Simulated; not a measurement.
Structure relaxation of SbBr2

These are results of DFT PBE, scalar-relativistic, plane waves, PAW, not measurements. Cutoff 420 eV, Γ-centred k mesh, Gaussian smearing, no spin polarisation in the final step.

The start puts SbBr2 on the cadmium chloride structure type (R-3m, No. 166), with Sb in place of Cd, Br in place of Cl, at a guessed volume.

```
CELL_PARAMETERS angstrom
2.05031 1.18375 6.19247
-2.05031 1.18375 6.19247
0.00000 -2.36750 6.19247
ATOMIC_POSITIONS crystal
Sb 0.00000 0.00000 0.00000
Br 0.75000 0.75000 0.75000
Br 0.25000 0.25000 0.25000
```

Cell and atoms relax at zero pressure; the relaxation can't lower the symmetry of the start. After a coarse first stage the cell is made exact in the group found at 0.06 Å.

The zero of energy is the elements' standard structures at the same level; no fitted shifts are applied.

Q: What does it relax into?

A: It keeps R-3m (No. 166). The result has the cadmium chloride structure. Conventional cell: a = 4.630 Å, c = 18.904 Å. Sb has 6 Br at 2.99 Å; Br has 3 Sb at 2.99 Å.

```
Sb Br
1.0
     2.31497    1.33655    6.30137
    -2.31497    1.33655    6.30137
     0.00000   -2.67310    6.30137
Sb Br
1 2
Cartesian
  0.0000 0.0000 0.0000
  0.0000 0.0000 13.9424
  0.0000 0.0000 4.9617
```

Q: What are its volume, energy, density and gap?

A: The volume per atom is 39.0 Å³. The density is 4.0 g/cm³, the energy over the elements is -0.25 eV/atom and the gap on the 12×12×12 mesh is 0 eV (a metal).

The final run used a 12×12×12 mesh on its 3-atom cell and 0.10 eV smearing. The k mesh leaves about 4 meV/atom of noise in metals. No dispersion correction is applied, so the spacing between layers, chains or molecules is poorly fixed, and with it the volume and density. Spin–orbit coupling is left out. A later test with randomly moved atoms lowered the energy by 78 meV/atom on a coarse mesh, so it isn't stable against such moves and is likely a saddle point held by symmetry.

Cost: 6 runs of about 14 core-minutes in all, on Intel Xeon 6975P-C (Granite Rapids) (shared hosts).